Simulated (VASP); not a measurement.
# NbP (F-43m) in VASP: further runs

Runs on NbP. Level: PBEsol. Tasks: single point.

Everything below comes from runs of VASP 6.6.1. Logs are shortened: lines on timing, memory, paths and dates and some standing lists are left out, and cuts for length are marked.

## 1. Starting point

The structure is cubic, space group F-43m (No. 216). The conventional cell has a = 5.006 Å, b = 5.006 Å, c = 5.006 Å, α = 90.00°, β = 90.00°, γ = 90.00°. Nb (site symmetry -43m) has 4 P at 2.17 Å as nearest neighbours. P (site symmetry -43m) is surrounded by 4 Nb at 2.17 Å.

Measurements of this composition are mostly on another form, of space group No. 109.

## 2. Single point, PBEsol

Input file INCAR:

```
PREC = Accurate
ENCUT = 520
EDIFF = 1E-6
ISMEAR = 0
SIGMA = 0.05
LREAL = F
LASPH = T
NELM = 80
ALGO = Normal
ISIF = 2
LWAVE = F
LCHARG = F
GGA = PS
NBANDS = 16
```

Input file KPOINTS:

```
Automatic mesh
0
Gamma
  10 10 10
```

Input file POSCAR:

```
NbP
1.0
    0.0000000000      2.5029298983      2.5029298983
    2.5029298983      0.0000000000      2.5029298983
    2.5029298983      2.5029298983      0.0000000000
Nb P
1 1
Direct
    0.0000000000      0.0000000000      0.0000000000
    0.2500000000      0.2500000000      0.2500000000
```

Potentials or basis: VASP PAW PBE potentials, release 64 (Nb_sv, P).

Started as:

```bash
> cat potpaw_PBE.64/Nb_sv/POTCAR potpaw_PBE.64/P/POTCAR > POTCAR
> mpirun -np 1 vasp_std > vasp.out
```

OUTCAR:

```text
PREC = Accurate
   ENCUT = 520
   EDIFF = 1E-6
   ISMEAR = 0
   LREAL = F
   LASPH = T
   NELM = 80
   ISIF = 2
   GGA = PS

 ion  position               nearest neighbor table
   1  0.000  0.000  0.000-   2 2.17   2 2.17   2 2.17   2 2.17
   2  0.250  0.250  0.250-   1 2.17   1 2.17   1 2.17   1 2.17

  LATTYP: Found a face centered cubic cell.
 ALAT       =     5.0058597966

  Lattice vectors:

 A1 = (   0.0000000000,   2.5029298983,   2.5029298983)
 A2 = (   2.5029298983,   0.0000000000,   2.5029298983)
 A3 = (   2.5029298983,   2.5029298983,   0.0000000000)

Analysis of symmetry for initial positions (statically):
=====================================================================
 Subroutine PRICEL returns:
 Original cell was already a primitive cell.

 Routine SETGRP: Setting up the symmetry group for a
 face centered cubic supercell.

 Subroutine GETGRP returns: Found 24 space group operations
 (whereof 24 operations were pure point group operations)
 out of a pool of 48 trial point group operations.

The static configuration has the point symmetry T_d .

Analysis of symmetry for dynamics (positions and initial velocities):
=====================================================================
 Subroutine PRICEL returns:
 Original cell was already a primitive cell.

 Routine SETGRP: Setting up the symmetry group for a
 face centered cubic supercell.

 Subroutine GETGRP returns: Found 24 space group operations
 (whereof 24 operations were pure point group operations)
 out of a pool of 48 trial point group operations.

The dynamic configuration has the point symmetry T_d .

 Subroutine INISYM returns: Found 24 space group operations
 (whereof 24 operations are pure point group operations),
 and found     1 'primitive' translations

----------------------------------------------------------------------------------------

                                     Primitive cell

  volume of cell :      31.3600

  direct lattice vectors                    reciprocal lattice vectors
     0.000000000  2.502929898  2.502929898    -0.199765883  0.199765883  0.199765883
     2.502929898  0.000000000  2.502929898     0.199765883 -0.199765883  0.199765883
     2.502929898  2.502929898  0.000000000     0.199765883  0.199765883 -0.199765883

  length of vectors
     3.539677408  3.539677408  3.539677408     0.346004658  0.346004658  0.346004658

  position of ions in fractional coordinates (direct lattice)
     0.000000000  0.000000000  0.000000000
     0.250000000  0.250000000  0.250000000

  ion indices of the primitive-cell ions
   primitive index   ion index
                 1           1
                 2           2

----------------------------------------------------------------------------------------

 KPOINTS: Automatic mesh

Automatic generation of k-mesh.
 Grid dimensions read from file:
 generate k-points for:   10   10   10

 Generating k-lattice:

  Cartesian coordinates                     Fractional coordinates (reciprocal lattice)
    -0.019976588  0.019976588  0.019976588     0.100000000  0.000000000  0.000000000
     0.019976588 -0.019976588  0.019976588     0.000000000  0.100000000  0.000000000
     0.019976588  0.019976588 -0.019976588     0.000000000  0.000000000  0.100000000

  Length of vectors
     0.034600466  0.034600466  0.034600466

  Shift w.r.t. Gamma in fractional coordinates (k-lattice)
     0.000000000  0.000000000  0.000000000

 Subroutine IBZKPT returns following result:
 ===========================================

 Found     47 irreducible k-points:

 Following reciprocal coordinates:
            Coordinates               Weight
  0.000000  0.000000  0.000000      1.000000
  0.100000  0.000000  0.000000      8.000000
  0.200000  0.000000  0.000000      8.000000
  0.300000  0.000000  0.000000      8.000000
  0.400000  0.000000  0.000000      8.000000
  0.500000  0.000000  0.000000      4.000000
[... 16 lines left out ...]
  0.300000  0.300000  0.000000      6.000000
  0.400000  0.300000  0.000000     24.000000
 [... further k-points ...]
   k-points           NKPTS =     47   k-points in BZ     NKDIM =     47   number of bands    NBANDS=     16
   number of dos      NEDOS =    301   number of ions     NIONS =      2
   total plane-waves  NPLWV =  21952
   dimension x,y,z NGX =    28 NGY =   28 NGZ =   28
   dimension x,y,z NGXF=    56 NGYF=   56 NGZF=   56
   ions per type =               1   1
   NGX,Y,Z   is equivalent  to a cutoff of  13.15, 13.15, 13.15 a.u.
   NGXF,Y,Z  is equivalent  to a cutoff of  26.30, 26.30, 26.30 a.u.
 SYSTEM =  unknown system
   PREC   = accura    normal or accurate (medium, high low for compatibility)
   ISTART =      0    job   : 0-new  1-cont  2-samecut
   ICHARG =      2    charge: 1-file 2-atom 10-const
   ISPIN  =      1    spin polarized calculation?
   LNONCOLLINEAR =      F non collinear calculations
   LSORBIT =      F    spin-orbit coupling
   LASPH  =      T    aspherical Exc in radial PAW
   ENCUT  =  520.0 eV  38.22 Ry    6.18 a.u.   6.58  6.58  6.58*2*pi/ulx,y,z
   NELM   =     80;   NELMIN=  2; NELMDL= -5     # of ELM steps
   EDIFF  = 0.1E-05   stopping-criterion for ELM
   LREAL  =      F    real-space projection
   EDIFFG = 0.1E-04   stopping-criterion for IOM
   NSW    =      0    number of steps for IOM
   IBRION =     -1    ionic relax: 0-MD 1-quasi-New 2-CG
   NFREE  =      0    steps in history (QN), initial steepest desc. (CG)
   ISIF   =      2    stress and relaxation
   ISYM   =      2    0-nonsym 1-usesym 2-fastsym
   POTIM  = 0.5000    time-step for ionic-motion
   TEBEG  =    0.0;   TEEND  =   0.0 temperature during run
   PSTRESS=    0.0 pullay stress
   NELECT =      18.0000    total number of electrons
   NUPDOWN=      -1.0000    fix difference up-down
   EMIN   =  10.00;   EMAX   =-10.00  energy-range for DOS
   EFERMI =   0.00;   METHOD = LEGACY
   ISMEAR =     0;   SIGMA  =   0.05  broadening in eV -4-tet -1-fermi 0-gaus
   EFERMI_NEDOS =   21; number of points for ismear=-14 and -15
   IALGO  =     38    algorithm
   IMIX   =      4    mixing-type and parameters
     AMIX     =   0.40;   BMIX     =  1.00
     AMIX_MAG =   1.60;   BMIX_MAG =  1.00
  volume/ion in A,a.u.               =      15.68       105.81
  Fermi-wavevector in a.u.,A,eV,Ry     =   1.360526  2.571022 25.184821  1.851032
  Thomas-Fermi vector in A             =   2.487181
   LORBIT       =      0    0 simple, 1 ext, 2 COOP (PROOUT), +10 PAW based schemes
   GGA     = PS    functional components
   LHFCALC =     F    Hartree Fock is set to
   AEXX    =    0.0000 exact exchange contribution
   IVDW    =     0    specifies the selected vdW correction
   LEPSILON=     F    determine dielectric tensor
   LRPA    =     F    only Hartree local field effects (RPA)
 non-spin polarized calculation
 Gauss-broadening in eV      SIGMA  =   0.05
  energy-cutoff  :      520.00
  volume of cell :       31.36
 maximum number of plane-waves:       869
 NGX is ok and might be reduce to    28
   NGX = 13   NGY = 13   NGZ = 13

 number of electron      17.9999999 magnetization

 Free energy of the ion-electron system (eV)
  ---------------------------------------------------
  ext. energy  EPLUGINS =         0.00000000
  ---------------------------------------------------
  free energy    TOTEN  =       -15.09553118 eV

  energy without entropy =      -15.09456558  energy(sigma->0) =      -15.09504838

 E-fermi :  10.6762     XC(G=0): -11.9383

 val. band max:       10.6444432341   @ k =   0.1000   0.1000   0.0000
 cond. band min:      10.7249593986   @ k =  -0.3000   0.3000   0.1000
 fundamental gap:      0.0805161645
 Fermi energy:        10.6762093420

 k-point     1 :       0.0000    0.0000    0.0000
  band No.  band energies     occupation
      1     -43.8909      2.00000
      2     -20.1282      2.00000
      3     -20.1282      2.00000
      4     -20.1282      2.00000
      5      -1.8883      2.00000
      6       5.9248      2.00000
[... 8 lines left out ...]
     15      22.8686      0.00000
     16      22.8686      0.00000

 k-point     2 :       0.1000    0.0000    0.0000
  band No.  band energies     occupation
      1     -43.8878      2.00000
      2     -20.1656      2.00000
      3     -20.1332      2.00000
      4     -20.1332      2.00000
      5      -1.7219      2.00000
      6       5.7915      2.00000
[... 8 lines left out ...]
     15      21.5842      0.00000
     16      22.4099      0.00000

 k-point     3 :       0.2000    0.0000    0.0000
  band No.  band energies     occupation
      1     -43.8799      2.00000
      2     -20.2620      2.00000
      3     -20.1461      2.00000
      4     -20.1461      2.00000
      5      -1.2821      2.00000
      6       5.5444      2.00000
[... 8 lines left out ...]
     15      19.4976      0.00000
     16      21.6341      0.00000

 k-point     4 :       0.3000    0.0000    0.0000
  band No.  band energies     occupation
      1     -43.8700      2.00000
      2     -20.3785      2.00000
      3     -20.1621      2.00000
      4     -20.1621      2.00000
      5      -0.7399      2.00000
      6       5.4561      2.00000
[... 8 lines left out ...]
     15      19.6649      0.00000
     16      22.0058      0.00000

 k-point     5 :       0.4000    0.0000    0.0000
  band No.  band energies     occupation
      1     -43.8620      2.00000
      2     -20.4707      2.00000
      3     -20.1749      2.00000
      4     -20.1749      2.00000
      5      -0.3190      2.00000
      6       5.6313      2.00000
[... 8 lines left out ...]
     15      21.8760      0.00000
     16      22.9514      0.00000

 k-point     6 :       0.5000    0.0000    0.0000
  band No.  band energies     occupation
      1     -43.8590      2.00000
      2     -20.5055      2.00000
      3     -20.1798      2.00000
      4     -20.1798      2.00000
      5      -0.1673      2.00000
      6       5.7910      2.00000
[... 8 lines left out ...]
     15      23.3552      0.00000
     16      23.3712      0.00000

 k-point     7 :       0.1000    0.1000    0.0000
  band No.  band energies     occupation
      1     -43.8868      2.00000
      2     -20.1659      2.00000
      3     -20.1409      2.00000
      4     -20.1409      2.00000
      5      -1.6659      2.00000
      6       5.6780      2.00000
[... 8 lines left out ...]
     15      21.7303      0.00000
     16      22.1269      0.00000

 k-point     8 :       0.2000    0.1000    0.0000
  band No.  band energies     occupation
      1     -43.8805      2.00000
      2     -20.2377      2.00000
      3     -20.1560      2.00000
      4     -20.1511      2.00000
      5      -1.3150      2.00000
      6       5.4402      2.00000
[... 8 lines left out ...]
     15      20.4034      0.00000
     16      21.3658      0.00000

 k-point     9 :       0.3000    0.1000    0.0000
  band No.  band energies     occupation
      1     -43.8713      2.00000
      2     -20.3440      2.00000
      3     -20.1727      2.00000
      4     -20.1674      2.00000
      5      -0.8009      2.00000
      6       5.3202      2.00000
[... 8 lines left out ...]
     15      19.8694      0.00000
     16      21.3213      0.00000
[... 172 lines left out ...]
 k-point    19 :       0.5000    0.2000    0.0000
  band No.  band energies     occupation
      1     -43.8554      2.00000
      2     -20.4618      2.00000
      3     -20.2510      2.00000
      4     -20.2074      2.00000
      5       0.0841      2.00000
      6       5.3713      2.00000
[... 8 lines left out ...]
     15      21.7806      0.00000
     16      22.2393      0.00000

 k-point    20 :      -0.4000    0.2000    0.0000
  band No.  band energies     occupation
      1     -43.8547      2.00000
      2     -20.4632      2.00000
      3     -20.2691      2.00000
      4     -20.1977      2.00000
      5       0.1167      2.00000
      6       5.7177      2.00000
[... 8 lines left out ...]
     15      21.9552      0.00000
     16      22.1069      0.00000

 k-point    21 :      -0.3000    0.2000    0.0000
  band No.  band energies     occupation
      1     -43.8590      2.00000
      2     -20.4234      2.00000
      3     -20.2636      2.00000
      4     -20.1800      2.00000
      5      -0.1084      2.00000
      6       5.7125      2.00000
[... 8 lines left out ...]
     15      20.6384      0.00000
     16      21.8351      0.00000

 k-point    22 :      -0.2000    0.2000    0.0000
  band No.  band energies     occupation
      1     -43.8666      2.00000
      2     -20.3646      2.00000
      3     -20.2290      2.00000
      4     -20.1610      2.00000
      5      -0.5299      2.00000
      6       5.4383      2.00000
[... 8 lines left out ...]
     15      19.0746      0.00000
     16      21.5941      0.00000

 k-point    23 :       0.3000    0.3000    0.0000
  band No.  band energies     occupation
      1     -43.8631      2.00000
      2     -20.3766      2.00000
      3     -20.2143      2.00000
      4     -20.2143      2.00000
      5      -0.3299      2.00000
      6       4.6283      2.00000
[... 8 lines left out ...]
     15      20.7042      0.00000
     16      22.7731      0.00000

 k-point    24 :       0.4000    0.3000    0.0000
  band No.  band energies     occupation
      1     -43.8568      2.00000
      2     -20.4283      2.00000
      3     -20.2405      2.00000
      4     -20.2292      2.00000
      5       0.0235      2.00000
      6       4.5601      2.00000
[... 8 lines left out ...]
     15      21.1302      0.00000
     16      22.3748      0.00000

 [... further k-points ...]

------------------------ aborting loop because EDIFF is reached ----------------------------------------

  FORCE on cell =-STRESS in cart. coord.  units (eV):
  Direction    XX          YY          ZZ          XY          YZ          ZX
  --------------------------------------------------------------------------------------
  -------------------------------------------------------------------------------------
  Total       12.1544123     12.1544123     12.1544123      0.0000000      0.0000000      0.0000000
  in kB      620.9669588    620.9669588    620.9669588      0.0000000      0.0000000      0.0000000
  external PRESSURE =     620.9669588 kB  Pullay stress =       0.0000000 kB

 VOLUME and BASIS-vectors are now :
 -----------------------------------------------------------------------------
  energy-cutoff  :      520.00
  volume of cell :       31.36
      direct lattice vectors                 reciprocal lattice vectors
     0.000000000  2.502929898  2.502929898    -0.199765883  0.199765883  0.199765883
     2.502929898  0.000000000  2.502929898     0.199765883 -0.199765883  0.199765883
     2.502929898  2.502929898  0.000000000     0.199765883  0.199765883 -0.199765883

 POSITION                                       TOTAL-FORCE (eV/Angst)
 -----------------------------------------------------------------------------------
      0.00000      0.00000      0.00000        -0.000000     -0.000000     -0.000000
      1.25146      1.25146      1.25146         0.000000      0.000000      0.000000
 -----------------------------------------------------------------------------------
    total drift:                               -0.000000     -0.000000     -0.000000

  FREE ENERGIE OF THE ION-ELECTRON SYSTEM (eV)
  ---------------------------------------------------
  free  energy   TOTEN  =       -15.0955311776 eV

  energy  without entropy=      -15.0945655831  energy(sigma->0) =      -15.09504838
```

Run time: 22 s. Hardware: 1 thread of Intel Xeon Platinum 8375C at 2.90GHz (Ice Lake), shared host; peak memory 0.16 GiB.

Results:

- Free energy: -15.0955 eV
- Pressure: 62.1 GPa
- Band gap on the k mesh: none (metal or under the smearing width)

Caveat: the pressure on the cell as given is tens of GPa; the PAW data sets were made with another functional, which shifts forces and pressure a little.

## 3. Single point, PBEsol

This run uses another cell than the first one, of 19.67 Å³/atom, 1.254 times its volume.

Input file INCAR:

```
PREC = Accurate ; ENCUT = 520
EDIFF = 1E-6 ; ISMEAR = 0
SIGMA = 0.05 ; LREAL = False
LASPH = True ; NELM = 60
ALGO = Normal ; ISIF = 2
LWAVE = False ; LCHARG = True
GGA = PS ; LELF = True
LVHAR = True ; NBANDS = 16
```

Input file KPOINTS:

```
regular mesh
0
Gamma
  10 10 10
```

Input file POSCAR:

```
NbP
1.0
    0.0000000000      2.6993593360      2.6993593360
    2.6993593360      0.0000000000      2.6993593360
    2.6993593360      2.6993593360      0.0000000000
Nb P
1 1
Direct
    0.0000000000      0.0000000000      0.0000000000
    0.2500000000      0.2500000000      0.2500000000
```

Potentials or basis: VASP PAW PBE potentials, release 64 (Nb_sv, P).

Started as:

```bash
> cat potpaw_PBE.64/Nb_sv/POTCAR potpaw_PBE.64/P/POTCAR > POTCAR
> mpirun -np 1 vasp_std > vasp.out
```

It took 21 s on 1 thread of Intel Xeon Platinum 8375C at 2.90GHz (Ice Lake), shared host; peak memory 0.17 GiB.

The run converged. Its results:

```
Free energy            : -16.6738 eV
Pressure               : 9.5 GPa
Band gap on the k mesh : none (metal or under the smearing width)
```

Levels at points of the mesh, in eV from the Fermi level:
```tsv
k point	band 5	band 6	band 7	band 8	band 9	band 10	band 11	band 12	band 13	band 14
(0.00, 0.00, 0.00)	-11.75	-4.02	-4.02	-4.02	-0.03	-0.03	3.21	6.13	6.13	6.13
(0.50, 0.00, 0.00)	-10.51	-4.51	-3.53	-3.53	0.57	0.57	0.95	3.79	3.79	4.98
(0.50, 0.50, 0.00)	-10.07	-5.40	-2.17	-2.17	-1.37	1.22	1.30	1.77	1.77	8.87
```

Caveat: the PAW data sets were made with another functional, which shifts forces and pressure a little.

## 4. Single point, PBEsol

This run uses another cell than the first one, of 20.68 Å³/atom, 1.319 times its volume.

Input file INCAR:

```
ALGO = Fast
EDIFF = 1E-7
ENCUT = 520
GGA = PS
ISIF = 2
ISMEAR = 0
LASPH = T
LCHARG = F
LREAL = F
LWAVE = F
NBANDS = 16
NELM = 60
PREC = Accurate
SIGMA = 0.05
```

Input file KPOINTS:

```
k-points
0
Gamma
  10 10 10
```

Input file POSCAR:

```
NbP
1.0
    0.0000000000      2.7448589176      2.7448589176
    2.7448589176      0.0000000000      2.7448589176
    2.7448589176      2.7448589176      0.0000000000
Nb P
1 1
Direct
    0.0000000000      0.0000000000      0.0000000000
    0.2500000000      0.2500000000      0.2500000000
```

Started as:

```bash
> cat potpaw_PBE.64/Nb_sv/POTCAR potpaw_PBE.64/P/POTCAR > POTCAR
> mpirun -np 1 vasp_std > vasp.out
```

Wall time 79 s (1 thread of Intel Xeon Platinum 8375C at 2.90GHz (Ice Lake), shared host); peak memory 0.18 GiB.

Results (log left out):

* Free energy: -16.7480 eV
* Pressure: 2.4 GPa
* Band gap on the k mesh: none (metal or under the smearing width)

Levels at points of the mesh, in eV from the Fermi level:
```
           k point  band 7  band 8  band 9  band 10  band 11  band 12
(0.00, 0.00, 0.00)   -3.87   -3.87   -0.01    -0.01     3.01     5.91
(0.50, 0.00, 0.00)   -3.40   -3.40    0.54     0.54     0.86     3.61
(0.50, 0.50, 0.00)   -2.17   -2.17   -1.27     1.08     1.20     1.68
```

Caveat: the PAW data sets were made with another functional, which shifts forces and pressure a little.

## 5. The runs side by side

| cell | gap on the mesh (eV) | pressure (GPa) |
| --- | --- | --- |
| F-43m, 15.68 Å³/atom | none | 62.1 |
| F-43m, 19.67 Å³/atom | none | 9.5 |
| F-43m, 20.68 Å³/atom | none | 2.4 |

Alike in all rows: task single point; level PBEsol; potentials or basis VASP PAW PBE potentials, release 64 (Nb_sv, P); no spin polarisation; k mesh 10 × 10 × 10; cutoff (eV) 520; smearing gaussian 0.05 eV.

Every run on the cell as given and a fine mesh finds a metal.

Caveats: the PAW data sets were made with another functional, which shifts forces and pressure a little; the pressure on the cell as given is tens of GPa (some runs).

Absolute energies hang on the potentials; compare differences alone.
